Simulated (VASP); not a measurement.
TaSe2:

```
Ta Se
1.0
     3.59540    0.00000    0.00000
    -1.79770    3.11371    0.00000
     0.00000    0.00000    6.28927
Ta Se
1 2
Direct
  0.00000 0.00000 0.00000
  0.33333 0.66667 0.25000
  0.66667 0.33333 0.75000
```

The cell was built by a generator and needn't be a form met in nature.

- Program: VASP 6.6.1
- Task: relaxation of cell and atoms
- Functional: PBE
- Potentials or basis: VASP PAW PBE potentials, release 64 (Ta_pv, Se)
- Cutoff: 600 eV
- k mesh: 12 × 12 × 6
- Occupations: methfessel-paxton, width 0.1 eV
- Spin: no spin polarisation

At the start: pressure 0.5 GPa; volume 23.47 Å³/atom.

Problem. Where does the relaxation end?

Solution. Over 24 steps the energy falls by 28.7 meV/atom and the volume is 24.51 Å³/atom (+4.4 %); space group P-3m1 (No. 164, to 0.05 Å).

The path:
```csv
step,energy change (eV),largest force (eV/Å),pressure (GPa),volume (Å³)
1,0.0000,0.4843,0.49,70.41
2,-0.0563,0.2414,-2.24,71.09
3,-0.0564,0.2710,-2.34,71.12
4,-0.0666,0.0269,1.77,67.99
5,-0.0764,0.1076,0.01,69.27
6,-0.0764,0.1107,-0.05,69.31
7,-0.0771,0.0436,0.18,69.36
8,-0.0772,0.0170,0.30,69.38
9,-0.0777,0.0246,0.19,69.58
10,-0.0787,0.0504,-0.20,70.18
11,-0.0783,0.0988,-0.89,71.39
12,-0.0790,0.0672,-0.46,70.62
13,-0.0793,0.0602,-0.42,70.69
14,-0.0803,0.0394,-0.32,70.89
15,-0.0818,0.0027,-0.15,71.30
16,-0.0833,0.0903,0.25,72.11
17,-0.0849,0.0288,-0.01,72.62
18,-0.0856,0.0497,-0.34,73.29
19,-0.0861,0.0243,-0.03,73.39
20,-0.0861,0.0209,0.00,73.40
21,-0.0862,0.0067,0.05,73.41
22,-0.0862,0.0038,0.08,73.41
23,-0.0862,0.0005,0.04,73.48
24,-0.0862,0.0038,-0.01,73.53
```

Final structure:
```
CELL_PARAMETERS angstrom
3.50045 0.00000 0.00000
-1.75022 3.03148 0.00000
0.00000 0.00000 6.92942
ATOMIC_POSITIONS crystal
Ta 0.00000 0.00000 0.00000
Se 0.33333 0.66667 0.23893
Se 0.66667 0.33333 0.76107
```

Caveat: this functional lacks dispersion, which binds the layers, so the pressure and a relaxed spacing across them are unreliable.

Time and hardware: the PBE cell relaxation behind this (3 atoms in its input) needed 21 min on one MPI rank of Intel Xeon Platinum 8375C (Ice Lake). The command was `mpirun -np 1 vasp_std > vasp.out`. The host was shared with other jobs.
